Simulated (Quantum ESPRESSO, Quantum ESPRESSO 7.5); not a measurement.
**H-SiC-H chair, 1 layer: a series in the field along the normal**

What law, if any, do the results for H-SiC-H chair, 1 layer follow against the field along the normal?

Main program and level: Quantum ESPRESSO 7.5; plane-wave DFT, PBE, GBRV ultrasoft pseudopotentials (geometry by pw.x at PBE-D3(BJ), GBRV ultrasoft).

### 1. Set-up

The cell holds 4 atoms: 2 H, 1 C and 1 Si. Its edges and angles: a = 3.086 Å, b = 3.086 Å, c = 20.113 Å, α = 90.0°, β = 90.0°, γ = 120.0°. Vacuum lies along c.

Set-up: Cell and atoms are relaxed without a field with a D3(BJ) correction and then held. Sawtooth field with dipole correction, 17 Å of vacuum in the starting cell, Fermi-Dirac smearing of 0.002 Ry; bands along a path at each field.

Members -0.05, 0.1, -0.1, 0.2, -0.2, 0.3 and -0.3 took the same steps and show in the table alone.

This sheet is a model structure: its symmetry is held, and its stability is not tested here.

### 2. Variable-cell relaxation of the reference

What the set-up leaves free in this member is relaxed.

The input, ref.relax.in:

```
&control
  prefix = 'ref.relax'
  outdir = './out'
  pseudo_dir = './pseudo'
  nstep = 80
  forc_conv_thr = 0.0004
  calculation = 'vc-relax'
  etot_conv_thr = 1e-06
/
&system
  ibrav = 0
  nat = 4
  ntyp = 3
  ecutwfc = 50
  ecutrho = 250
  vdw_corr = 'grimme-d3'
  dftd3_version = 4
  occupations = 'smearing'
  smearing = 'fd'
  degauss = 0.004
/
&electrons
  conv_thr = 1e-09
  mixing_beta = 0.4
  electron_maxstep = 120
  mixing_mode = 'plain'
/
&ions
/
&cell
  cell_dofree = '2Dxy'
  press_conv_thr = 0.3
/
ATOMIC_SPECIES
  H   1.0080  h_pbe_v1.4.uspp.F.UPF
  C   12.0110  c_pbe_v1.2.uspp.F.UPF
  Si  28.0850  si_pbe_v1.uspp.F.UPF
CELL_PARAMETERS angstrom
  3.08550000000000 0.00000000000000 0.00000000000000
  -1.54275000000000 2.67212138337689 0.00000000000000
  0.00000000000000 0.00000000000000 20.11333333333333
ATOMIC_POSITIONS crystal
  H   0.666666666700 0.333333333300 0.422605236990
  C   0.666666666700 0.333333333300 0.475803778588
  Si  0.333333333300 0.666666666700 0.506794829301
  H   0.333333333300 0.666666666700 0.577394763010
K_POINTS automatic
  12 12 1 0 0 0
```

Started as:

```
$ OMP_NUM_THREADS=1 mpirun -n 4 pw.x -nk 4 -in ref.relax.in > ref.relax.out
```

The program printed:

```text
Program PWSCF v.7.5 starts
[citation notice left out]

     Parallel version (MPI & OpenMP), running on       4 processor cores
     Number of MPI processes:                 4
     Threads/MPI process:                     1

     MPI processes distributed on     1 nodes
[...]
Current dimensions of program PWSCF are:
     Max number of different atomic species (ntypx) = 10
     Max number of k-points (npk) =  40000
     Max angular momentum in pseudopotentials (lmaxx) =  4
     Message from routine setup:
     using ibrav=0 with symmetry is DISCOURAGED, use correct ibrav instead

     K-points division:     npool     =       4
     Subspace diagonalization in iterative solution of the eigenvalue problem:
     a serial algorithm will be used

     G-vector sticks info
     --------------------
     sticks:   dense  smooth     PW     G-vecs:    dense   smooth      PW
     Sum         583     475    151                74741    53469    8981

     Using Slab Decomposition

     bravais-lattice index     =            0
     lattice parameter (alat)  =       5.8307  a.u.
     unit-cell volume          =    1119.0832 (a.u.)^3
     number of atoms/cell      =            4
     number of atomic types    =            3
     number of electrons       =        10.00
     number of Kohn-Sham states=            9
     kinetic-energy cutoff     =      50.0000  Ry
     charge density cutoff     =     250.0000  Ry
     scf convergence threshold =      1.0E-09
     mixing beta               =       0.4000
     number of iterations used =            8  plain     mixing
     energy convergence thresh.=      1.0E-06
     force convergence thresh. =      4.0E-04
     press convergence thresh. =      3.0E-01
     Exchange-correlation= SLA  PW   PBE  PBE
                           (   1   4   3   4   0   0   0)
     nstep                     =           80

     celldm(1)=   5.830750  celldm(2)=   0.000000  celldm(3)=   0.000000
     celldm(4)=   0.000000  celldm(5)=   0.000000  celldm(6)=   0.000000

     crystal axes: (cart. coord. in units of alat)
               a(1) = (   1.000000   0.000000   0.000000 )
               a(2) = (  -0.500000   0.866025   0.000000 )
               a(3) = (   0.000000   0.000000   6.518663 )

     reciprocal axes: (cart. coord. in units 2 pi/alat)
               b(1) = (  1.000000  0.577350 -0.000000 )
               b(2) = (  0.000000  1.154701  0.000000 )
               b(3) = (  0.000000 -0.000000  0.153406 )

     PseudoPot. # 1 for H  read from file:
     ./pseudo/h_pbe_v1.4.uspp.F.UPF
     Pseudo is Ultrasoft, Zval =  1.0
     Generated by new atomic code, or converted to UPF format
     Using radial grid of  615 points,  2 beta functions with:
                l(1) =   0
                l(2) =   0
     Q(r) pseudized with  8 coefficients,  rinner =    0.700

     PseudoPot. # 2 for C  read from file:
     ./pseudo/c_pbe_v1.2.uspp.F.UPF
     Pseudo is Ultrasoft + core correction, Zval =  4.0
     Generated by new atomic code, or converted to UPF format
     Using radial grid of  721 points,  4 beta functions with:
                l(1) =   0
                l(2) =   0
                l(3) =   1
                l(4) =   1
     Q(r) pseudized with  8 coefficients,  rinner =    1.100   1.100   1.100

     PseudoPot. # 3 for Si read from file:
     ./pseudo/si_pbe_v1.uspp.F.UPF
     Pseudo is Ultrasoft + core correction, Zval =  4.0
     Generated by new atomic code, or converted to UPF format
     Using radial grid of  899 points,  6 beta functions with:
                l(1) =   0
                l(2) =   0
                l(3) =   1
                l(4) =   1
                l(5) =   2
                l(6) =   2
     Q(r) pseudized with  8 coefficients,  rinner =    0.900   0.900   0.900
                                                       0.900   0.900

     atomic species   valence    mass     pseudopotential
     H                 1.00     1.00800     H ( 1.00)
     C                 4.00    12.01100     C ( 1.00)
     Si                4.00    28.08500     Si( 1.00)

      6 Sym. Ops. (no inversion) found

   Cartesian axes

     site n.     atom                  positions (alat units)
         1        H      tau(   1) = (   0.5000000   0.2886751   2.7548209  )
         2        C      tau(   2) = (   0.5000000   0.2886751   3.1016043  )
         3        Si     tau(   3) = (  -0.0000000   0.5773503   3.3036245  )
         4        H      tau(   4) = (  -0.0000000   0.5773503   3.7638416  )

     --------------------------------------------
     DFT-D3 Dispersion Correction (3-body terms):
     --------------------------------------------
       Reference C6 values for interpolation:

         atom   Coordination number   C6
         H          0.912             6.05
         H          0.000            15.18
         C          0.000            98.23
         C          0.987            86.49
         C          1.998            58.72
         C          2.999            51.56
         C          3.984            36.41
         Si         0.000           635.71
         Si         0.951           540.53
         Si         1.944           466.25
         Si         2.941           443.01
         Si         3.868           299.55

       Values used:

         atom   Coordination number  R0_AB[au]  C6      C8
         H          1.042            2.062      6.15     74.32
         C          3.993            2.750     36.66   1060.42
         Si         5.007            3.583    299.55  21425.64
         H          0.994            2.062      6.19     74.79

         Molecular C6 ( Ry / a.u.^6 ) =       791.94

     number of k points=    19  Fermi-Dirac smearing, width (Ry)=  0.0040
                       cart. coord. in units 2pi/alat
        k(    1) = (   0.0000000   0.0000000   0.0000000), wk =   0.0138889
        k(    2) = (   0.0000000   0.0962250   0.0000000), wk =   0.0833333
        k(    3) = (   0.0000000   0.1924501   0.0000000), wk =   0.0833333
        k(    4) = (   0.0000000   0.2886751   0.0000000), wk =   0.0833333
        k(    5) = (   0.0000000   0.3849002   0.0000000), wk =   0.0833333
        k(    6) = (   0.0000000   0.4811252   0.0000000), wk =   0.0833333
        k(    7) = (   0.0000000  -0.5773503   0.0000000), wk =   0.0416667
        k(    8) = (   0.0833333   0.1443376   0.0000000), wk =   0.0833333
        k(    9) = (   0.0833333   0.2405626   0.0000000), wk =   0.1666667
        k(   10) = (   0.0833333   0.3367877   0.0000000), wk =   0.1666667
[...]
atom    4 type  1   force =     0.00000000    0.00000000    0.00479121

     Total force =     0.011499     Total SCF correction =     0.000007

     Computing stress (Cartesian axis) and pressure

     negative rho (up, down):  1.524E-04 0.000E+00
          total   stress  (Ry/bohr**3)                   (kbar)     P=        5.05
   0.00003882   0.00000000   0.00000000            5.71        0.00        0.00
   0.00000000   0.00003882   0.00000000            0.00        5.71        0.00
   0.00000000   0.00000000   0.00002542            0.00        0.00        3.74

     Energy error            =      1.5E-03 Ry
     Gradient error          =      8.4E-03 Ry/Bohr
     Cell gradient error     =      5.7E+00 kbar

     number of scf cycles    =   3
     number of bfgs steps    =   2

     enthalpy           old  =     -23.4806862403 Ry
     enthalpy           new  =     -23.4822066486 Ry

     CASE: enthalpy          _new < enthalpy          _old

     new trust radius        =       0.0094823691 bohr
     new conv_thr            =       0.0000000002 Ry

     new unit-cell volume =   1125.42584 a.u.^3 (   166.77090 Ang^3 )
     density =      0.41931 g/cm^3

CELL_PARAMETERS (angstrom)
   3.094231467  -0.000000000   0.000000000
  -1.547115733   2.679683055   0.000000000
   0.000000000   0.000000000  20.113333333

ATOMIC_POSITIONS (crystal)
H                0.6666666667        0.3333333333        0.4216523338
C                0.6666666667        0.3333333333        0.4766130793
Si               0.3333333333        0.6666666667        0.5050987689
H                0.3333333333        0.6666666667        0.5792344259

[...]
NEW-OLD atomic charge density approx. for the potential
     New effective cutoffs (rho, wfc):  249.77   49.95

     negative rho (up, down):  1.510E-04 0.000E+00

     total cpu time spent up to now is       27.4 secs

     per-process dynamical memory:    73.7 Mb

[...]
!    total energy              =     -23.48239455 Ry
[...]
Total force =     0.006835     Total SCF correction =     0.000009
[...]
number of bfgs steps    =   3
[...]
new trust radius        =       0.0134277333 bohr
[...]
!    total energy              =     -23.48253867 Ry
[...]
Total force =     0.006070     Total SCF correction =     0.000016
[...]
number of bfgs steps    =   4
[...]
new trust radius        =       0.0077918600 bohr
[...]
!    total energy              =     -23.48257492 Ry
[...]
Total force =     0.002791     Total SCF correction =     0.000001
[...]
number of bfgs steps    =   5
[...]
new trust radius        =       0.0032998723 bohr
[...]
!    total energy              =     -23.48258373 Ry
[...]
Total force =     0.001711     Total SCF correction =     0.000003
[...]
number of bfgs steps    =   6
[...]
new trust radius        =       0.0036378040 bohr
[...]
!    total energy              =     -23.48259102 Ry
[...]
Total force =     0.001975     Total SCF correction =     0.000004
[...]
number of bfgs steps    =   7
[...]
new trust radius        =       0.0031070013 bohr
[...]
!    total energy              =     -23.48259540 Ry
[...]
Total force =     0.001519     Total SCF correction =     0.000001
[...]
number of bfgs steps    =   8
[...]
new trust radius        =       0.0014578617 bohr
[...]
!    total energy              =     -23.48259655 Ry
[...]
Total force =     0.000491     Total SCF correction =     0.000002
[...]
number of bfgs steps    =   9
[...]
new trust radius        =       0.0002180642 bohr
[...]
!    total energy              =     -23.48259664 Ry
[...]
Total force =     0.000057     Total SCF correction =     0.000002
[...]
Self-consistent Calculation

     iteration #  1     ecut=    50.00 Ry     beta= 0.40
     Davidson diagonalization with overlap
     c_bands:  1 eigenvalues not converged
     c_bands:  1 eigenvalues not converged
     c_bands:  1 eigenvalues not converged
     ethr =  1.00E-06,  avg # of iterations = 17.2

     negative rho (up, down):  1.313E-04 0.000E+00

     total cpu time spent up to now is       81.0 secs

     total energy              =     -23.39854062 Ry
     estimated scf accuracy    <       0.61138347 Ry

[...]
iteration # 14     ecut=    50.00 Ry     beta= 0.40
[...]
negative rho (up, down):  1.633E-04 0.000E+00

[...]
End of self-consistent calculation

          k = 0.0000 0.0000 0.0000 (  6841 PWs)   bands (ev):

   -16.8323 -10.4418  -5.7912  -3.4032  -3.4032   0.5277   1.7167   2.1807
     2.4575

          k =-0.0000 0.0955 0.0000 (  6851 PWs)   bands (ev):

   -16.7251 -10.3628  -5.7575  -3.9591  -3.5494   0.6550   1.8567   2.2881
     2.7412

          k =-0.0000 0.1910 0.0000 (  6811 PWs)   bands (ev):

   -16.4093 -10.1438  -5.7242  -5.1525  -3.9086   1.0132   2.2655   2.5058
     2.8560

          k =-0.0000 0.2865 0.0000 (  6781 PWs)   bands (ev):

   -15.9048  -9.8633  -6.6712  -5.4946  -4.3296   1.4404   2.1341   2.8927
     3.1594

          k =-0.0000 0.3820 0.0000 (  6776 PWs)   bands (ev):

   -15.2626  -9.7881  -7.6893  -5.4916  -4.6942   1.1790   2.4306   3.3443
     4.0240

          k =-0.0000 0.4775 0.0000 (  6752 PWs)   bands (ev):

   -14.6171 -10.2600  -7.9203  -5.5800  -4.9344   0.8200   2.6945   3.7208
     4.3411

[...]
the Fermi energy is    -1.9694 ev

!    total energy              =     -23.48260122 Ry
     estimated scf accuracy    <          8.2E-12 Ry
     smearing contrib. (-TS)   =      -0.00000000 Ry
     internal energy E=F+TS    =     -23.48260122 Ry

     The total energy is F=E-TS. E is the sum of the following terms:
     one-electron contribution =    -188.96053321 Ry
     hartree contribution      =      96.24680188 Ry
     xc contribution           =      -9.45045372 Ry
     ewald contribution        =      78.70666593 Ry
     DFT-D3 Dispersion         =      -0.02508210 Ry

     convergence has been achieved in  14 iterations

     negative rho (up, down):  1.633E-04 0.000E+00

     Forces acting on atoms (cartesian axes, Ry/au):

     atom    1 type  1   force =     0.00000000    0.00000000    0.00001759
     atom    2 type  2   force =     0.00000000   -0.00000000   -0.00004448
     atom    3 type  3   force =     0.00000000    0.00000000    0.00002932
     atom    4 type  1   force =     0.00000000    0.00000000   -0.00000243

     Total force =     0.000056     Total SCF correction =     0.000001

     Computing stress (Cartesian axis) and pressure

     negative rho (up, down):  1.633E-04 0.000E+00
          total   stress  (Ry/bohr**3)                   (kbar)     P=       -0.03
   0.00000001   0.00000000   0.00000000            0.00        0.00        0.00
   0.00000000   0.00000001   0.00000000            0.00        0.00        0.00
  -0.00000000   0.00000000  -0.00000065           -0.00        0.00       -0.10

[...]
=------------------------------------------------------------------------------=
   JOB DONE.
=------------------------------------------------------------------------------=
```

Run time: 93 s. Hardware: 4 MPI ranks of Arm Neoverse V1, shared host; peak memory 0.67 GiB; 6.2 min of CPU time.

The steps of the relaxation:

```csv
step,energy less that of the first step (eV),largest force (eV/Å),volume (Å³)
1,0.0000,2.1827,165.83
2,-0.0714,1.2806,166.00
3,-0.0921,0.2167,166.37
4,-0.0946,0.1378,166.77
5,-0.0966,0.1100,167.44
6,-0.0971,0.0578,167.83
7,-0.0972,0.0298,167.99
8,-0.0973,0.0361,168.17
9,-0.0973,0.0233,168.33
10,-0.0974,0.0089,168.38
11,-0.0974,0.0011,168.37
12,-0.0974,0.0011,168.37
```

```csv
cell as run,before,after,change
a (Å),3.086,3.109,+0.8 %
b (Å),3.086,3.109,+0.8 %
```

The atoms that moved most (Å, along periodic axes as changes of fractional coordinates times the final cell, across vacuum about the mean position):

```csv
atom,dx,dy,dz,length
H4,0.000,0.000,0.044,0.044
Si3,0.000,0.000,-0.034,0.034
H1,0.000,0.000,-0.025,0.025
C2,0.000,0.000,0.015,0.015
```

The relaxed structure:

```xyz
4
Lattice="3.1090 0.0000 0.0000 -1.5545 2.6925 0.0000 0.0000 0.0000 20.1133" Properties=species:S:1:pos:R:3
H     1.5545    0.8975    8.4751
C     1.5545    0.8975    9.5849
Si    0.0000    1.7950   10.1598
H     0.0000    1.7950   11.6569
```

 The last row is no step: it is a fresh SCF in the final cell with a new plane-wave basis, -0 meV from the row before.

Read from the output:

```
free energy  : -319.4971 eV
Fermi energy : -1.969 eV
```

(Part 1 of 4 ends here.)

[Logs are printed without paths, hosts, clocks, repeated set-up lines and the standing remarks that a program may print on its own settings, such as how far it seeks lower states.]

[Hosts, paths, dates, database ids (printed as entryN), source tags and the programs' standing remarks are cut or masked in the printed files.]

[Maps of the electrostatic potential energy from the unnamed code leave out the sawtooth potential of an applied field or a dipole correction, so their vacuum need not be flat; planar profiles and work functions include it.]
